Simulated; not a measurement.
The system is BAs.

```xyz
2
Lattice="2.1275 0.0000 0.0000 0.0000 3.1741 0.0000 0.0000 0.0000 4.9510" Properties=species:S:1:pos:R:3 pbc="T T T"
B     0.0000    1.5870    0.0000
As    1.0638    1.5870    2.4755
```

The cell was built by a generator and needn't be a form met in nature.

| Quantity | Value |
| --- | --- |
| Program | unnamed code |
| Task | relaxation of cell and atoms |
| Functional | PBEsol |
| Dispersion | D4 |
| Potentials or basis | built-in PAW |
| Cutoff | 420 eV (not typed: the program's choice for these potentials) |
| k mesh | 12 × 8 × 6 |
| Occupations | fermi-dirac, width 0.05 eV |
| Spin | no spin polarisation |

At the start: volume 16.72 Å³/atom.

Q: Where does the relaxation end?

A: It ends after 23 steps and the volume is 12.34 Å³/atom (-26.2 %); space group P4/mmm (No. 123, to 0.05 Å).

The path:
```tsv
step	energy change (eV)	largest force (eV/Å)	volume (Å³)
1	0.0000	0.0000	33.43
2	-0.4134	0.0000	31.50
3	-0.7533	0.0000	30.32
4	-0.9864	0.0000	29.12
5	-1.2768	0.0000	27.75
6	-1.4658	0.0000	26.33
7	-1.4852	0.0000	26.93
8	-1.4996	0.0000	26.76
9	-1.5373	0.0000	26.48
10	-1.6459	0.0000	25.41
11	-1.8041	0.0000	24.41
12	-1.9051	0.0000	23.79
13	-2.0595	0.0000	23.73
14	-2.1839	0.0000	23.31
15	-2.1933	0.0000	24.15
16	-2.1959	0.0000	23.90
17	-2.1959	0.0000	23.90
18	-2.1959	0.0000	23.90
19	-2.3635	0.0000	23.90
20	-2.4015	0.0000	24.46
21	-2.4026	0.0000	24.70
22	-2.4026	0.0000	24.68
23	-2.4033	0.0000	24.68
```

Final structure:
```
CELL_PARAMETERS angstrom
3.10722 0.00000 0.00000
0.00000 2.54444 0.00000
0.00000 0.00000 3.12102
ATOMIC_POSITIONS crystal
B 0.00000 0.50000 0.00000
As 0.50000 0.50000 0.50000
```

Caveat: the volume moved by over 15 %; the plane-wave basis is chosen anew once the cell has moved, so the energies of steps on either side of that aren't comparable; the PAW data sets come from PBE, with cores solved anew for the run's functional, which leaves a small shift of forces and pressure.

Cost: the PBEsol+D4 cell relaxation behind this (2 atoms in its input) took 48 s of wall time on 2 threads of Arm Neoverse V2, with a peak memory of 0.36 GiB. Launch command: `dft run input.yaml --threads 2 --pin off --max-ram 5632MiB --backend cpu --events-out ev --progress --plain --runs-dir out`. The host was shared, so the time is rough. The program was a development build.
